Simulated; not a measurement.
**Structures of SiS3: which is lowest?**

Plane-wave DFT with scalar-relativistic PAW potentials, cutoff 420 eV, Γ-centred meshes chosen by cell and gap, Gaussian smearing with energies taken to zero width. Every cell was relaxed (cell and atoms) in a run of its own, within the symmetry of its start. Functional: PBE.

Relaxed structures (starts from databases or built by putting these elements on another compound's sites):
A. I4/mmm, 4 atoms in the computed cell, a = 3.420 Å, c = 13.226 Å; sites (symmetry × multiplicity) Si 4/mmm × 2, S -4m2 × 4 + 4/mmm × 2; start: built
B. R-3c, 8 atoms in the computed cell, a = 5.845 Å, c = 13.896 Å; sites (symmetry × multiplicity) Si -3. × 6, S .2 × 18; start: built
C. Pm-3m, 4 atoms in the computed cell, a = 4.539 Å; sites (symmetry × multiplicity) Si m-3m × 1, S 4/mm.m × 3; start: built

Task: Rank them by energy. Could pressure change the order?

Result:
```tsv
structure	group	E − E(lowest) (meV/atom)	V (Å³/atom)	gap on mesh (eV)
B	R-3c	0.0	17.13	0.00
A	I4/mmm	287	19.33	0.00
C	Pm-3m	364	23.37	0.00
```

B is lowest, 287 meV/atom under A. The lowest is also the densest of these, so pressure wouldn't bring one of the others in at first order. Other structures may lie lower than all of these, and vibrations aren't counted.

Spin polarisation was left out, and a magnetic state may lie lower.

Cost: 3 timed runs behind this (PBE cell relaxation; inputs of 4 to 8 atoms) took 26 s to 2 min of wall time each, on one thread (processor not recorded). The program was a development build.
